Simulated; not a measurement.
AsP: levels along high-symmetry lines

```
As P
1.0
     0.00000    2.92224    2.92224
     2.92224    0.00000    2.92224
     2.92224    2.92224    0.00000
As P
1 1
Direct
  0.00000 0.00000 0.00000
  0.25000 0.25000 0.25000
```

Atoms are numbered in the order listed.

The structure comes from a relaxation in the same program, started in the zincblende type, and has space group F-43m. Whether it is a known phase or the ground state wasn't checked.

All numbers below come from an electronic-structure code, DFT, PBE, all-electron LAPW, scalar-relativistic.

Sampling and basis: a Γ-centred 12×12×12 k mesh, Fermi–Dirac smearing of 0.05 eV, basis error target 0.25 meV/atom, no spin polarisation.

Points in fractions of the reciprocal vectors of this cell: Γ (0, 0, 0), X (-0.5, -0.5, 0), U (-0.375, -0.375, 0.25), K (-0.375, 0, 0.375), L (0, 0, 0.5), W (-0.5, -0.25, 0.25). The path joins them by straight lines in the order Γ–X–U–K–Γ–L–W–X; legs that retrace an earlier one aren't tabulated. Energies are in eV from the Fermi level.

(1) Is there a gap?

(2) List the levels between -14 and 0 eV at the symmetry points.

Results:

(1) none: bands cross the Fermi level, a metal.

(2) 
Γ: -4.98, -2.42 (×3)
X: -11.30, -10.70, -4.51 (×2), -0.83, -0.69
U: -11.53, -10.41, -5.27, -4.20, -0.63
K: -11.53, -10.41, -5.27, -4.20, -0.63
L: -12.53, -9.42, -3.39 (×2), -2.57
W: -11.28, -10.66, -4.99, -4.96

Timing: the run behind this (2 atoms in its input) needed 43 s of wall time on one thread (processor not recorded). The program was a development build.
